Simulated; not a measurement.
Method: DFT PBE, scalar-relativistic, plane waves, PAW. Cutoff 420 eV, Γ-centred meshes of about 0.25 Å⁻¹ or finer for metals and 0.3 Å⁻¹ for insulators (2π included), Gaussian smearing. No spin polarisation.

Temperature and zero-point effects are left out.

Two forms of RbAg₄ were relaxed alike.

A.

```
CELL_PARAMETERS angstrom
5.72447 0.00000 0.00000
-2.86224 4.95754 0.00000
0.00000 0.00000 9.99902
ATOMIC_POSITIONS crystal
Rb 0.00000 0.00000 0.00000
Rb 0.00000 0.00000 0.50000
Ag 0.50000 0.50000 0.76493
Ag 0.00000 0.50000 0.76493
Ag 0.50000 0.00000 0.76493
Ag 0.50000 0.50000 0.23507
Ag 0.00000 0.50000 0.23507
Ag 0.50000 0.00000 0.23507
Ag 0.33333 0.66667 0.00000
Ag 0.66667 0.33333 0.00000
```

B.

```
CELL_PARAMETERS angstrom
-2.34562 2.34562 5.94637
2.34562 -2.34562 5.94637
2.34562 2.34562 -5.94637
ATOMIC_POSITIONS crystal
Rb 0.00000 0.00000 0.00000
Ag 0.25000 0.75000 0.50000
Ag 0.75000 0.25000 0.50000
Ag 0.38169 0.38169 0.00000
Ag 0.61831 0.61831 0.00000
```

Question: Which would you expect to be lower, and how large is the difference?

Answer: A is lower, by 31 meV/atom. A has space group P6/mmm (No. 191), 28.4 Å³/atom and no gap on its mesh; B has space group I4/mmm (No. 139), 26.2 Å³/atom and no gap. Counting all near atoms (those within 1.25 times the shortest distance at each site; a plus sign parts nearer from farther groups; a slash parts the counts of unlike sites), A has Rb 12/6+12, Ag 6/6+6 and B has Rb 16, Ag 5/4+4. The lower one is the more open, so pressure narrows the difference. Even the lower one lies +0.11 eV/atom against the reference forms of the elements (uncorrected), so neither is stable at this level. In A, Rb on its first site is surrounded by 6 Ag at 3.31 Å and 12 Ag at 3.70 Å; Rb on its second site has 12 Ag at 3.90 Å; Ag on a site of symmetry 2mm is surrounded by 6 Ag at 2.86–2.87 Å and 4 Rb at 3.70–3.90 Å; 1 more site not described. In B, Rb is surrounded by 16 Ag at 3.60–3.79 Å, 2 Ag at 4.54 Å and 4 Rb at 4.69 Å; around Ag on a site of symmetry -4m2 lie 4 Ag at 2.82 Å, 4 Ag at 3.32 Å and 4 Rb at 3.79 Å; around Ag on a site of symmetry 4mm lie 5 Ag at 2.81–2.82 Å and 4 Rb at 3.60 Å. Both come from trial cells of a structure search, whose lowest cell (Cm, 33.4 Å³/atom) lies 20 meV/atom below the lower of the two.

Cells relaxed within their symmetry can be saddle points. Some candidate types were left out of the draw beforehand, so a known form may be missing.

Run times: 3 of the runs behind this (PBE cell relaxation; inputs of 5 to 10 atoms) needed 65 s to 2.1 min of wall time each, on 1 to 4 threads of Intel Xeon Platinum 8259CL (Skylake/Cascade Lake). Launch command of the longest: `dft run input.yaml --threads 4 --pin off --max-ram 10240MiB --backend cpu --events-out ev --progress --plain --runs-dir out`. The hosts were shared, and the program was a development build.
